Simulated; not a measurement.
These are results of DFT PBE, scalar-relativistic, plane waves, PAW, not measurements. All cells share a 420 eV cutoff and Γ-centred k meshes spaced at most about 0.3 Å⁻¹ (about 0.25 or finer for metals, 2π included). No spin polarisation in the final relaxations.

All energies are static (0 K, no zero-point motion). All come from trial cells, and lower structures may exist.

Question: Which of these relaxed structures of Si3Sn2 is the lowest in energy?
A.

```
Si Sn
1.0
     1.94267    1.12160    8.35481
    -1.94267    1.12160    8.35481
     0.00000   -2.24320    8.35481
Si Sn
3 2
Direct
  0.18462 0.18462 0.18462
  0.81538 0.81538 0.81538
  0.00000 0.00000 0.00000
  0.39804 0.39804 0.39804
  0.60196 0.60196 0.60196
```

B.

```
Si Sn
1.0
     3.90238    0.00000    0.00000
    -1.95119    3.37956    0.00000
     0.00000    0.00000   17.80475
Si Sn
6 4
Direct
  0.33333 0.66667 0.44665
  0.33333 0.66667 0.59598
  0.33333 0.66667 0.83413
  0.66667 0.33333 0.16587
  0.66667 0.33333 0.40402
  0.66667 0.33333 0.55335
  0.33333 0.66667 0.07446
  0.33333 0.66667 0.25770
  0.66667 0.33333 0.74230
  0.66667 0.33333 0.92554
```

Answer: A. It has space group R-3m (No. 166); the next, B, with space group P-3m1 (No. 164), lies 27 meV/atom higher. Counting Si atoms around Sn (those within 1.25 times the shortest such distance or 1.15 times the sum of covalent radii; a plus sign parts nearer from farther groups; a slash parts the counts of unlike sites), the lowest has Sn 3+3 and the next has Sn 3/3+4. Even the lowest lies +0.29 eV/atom against the elements.

No dispersion correction is applied, so the spacing and binding between layers, chains or molecules are poorly described (P-3m1), and this can change margins and order among such cells. Cells relaxed within their symmetry can be saddle points. Some types were kept out of the candidates beforehand, so the set may lack a known form.

Run times: of two of the runs behind this (PBE cell relaxation; inputs of 5 to 10 atoms), the shorter took 61 s of wall time and the longer 3.3 min, on one thread of Arm Neoverse V2. Launch command: `dft run input.yaml --threads 1 --pin off --max-ram 2560MiB --backend cpu --events-out ev --progress --plain --runs-dir out`. The hosts were shared, and the program was a development build.
